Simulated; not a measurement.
# RbLaS2, a strained cell with displaced atoms

```
La S Rb
1.0
     6.55748    3.80439    0.19333
    -2.20944    3.84528   -0.11814
    -1.92055    1.20583    7.82528
La S Rb
2 4 2
Direct
  0.25754 0.26668 0.49573
  0.74572 0.75376 0.49789
  0.11060 0.63875 0.69896
  0.61284 0.14713 0.70229
  0.37775 0.84588 0.30377
  0.88536 0.35324 0.29732
  0.00688 0.99092 0.99385
  0.49070 0.50324 0.99359
```

The numbers come from plane-wave PAW DFT: PBE, no spin polarisation, 420 eV, 3×4×3 (shifted by 0.5, 0, 0 steps) k points, fermi-dirac occupations (width 0.1 eV). Nothing was relaxed.

Q: Which orbitals make up the band edges?

A: Within 0.7 eV of the edges, the states project mainly on S p (88 %) below the gap and on La f (67 %) and La d (25 %) above it.

Q: What does the stress say?

A: The pressure is -2.4 GPa (compression positive), so with the atoms held at these fractions the cell would first shrink. The principal stresses -3.9, -2.7, -0.6 GPa differ, so its shape would change too.

Q: Where is the largest force?

A: The largest is on La1: 0.59 eV/Å, components (-0.41, -0.38, 0.20). It makes 64° with the line to a nearest neighbour, S3 at 2.88 Å.

Q: Metal or insulator? Give the gap.

A: The gap on the k mesh is 2.58 eV; the mesh may miss the band edges, so the true gap of this level can be smaller.

Q: Which element gives electrons and which takes them?

A: Bader charges in e: Rb +0.80, La +1.87, S -1.33. In the mean La gives up most and S takes most.

Origin: a strained cell with displaced atoms, so it need not be a known compound. Caveats: an odd or shifted mesh can miss the band edges, so this level's true gap may be smaller; f levels without a U or exact exchange are poorly placed.

Timing: the run behind this (8 atoms in its input) took 34 s (wall time) on 2 threads (processor not recorded). The program was a development build.
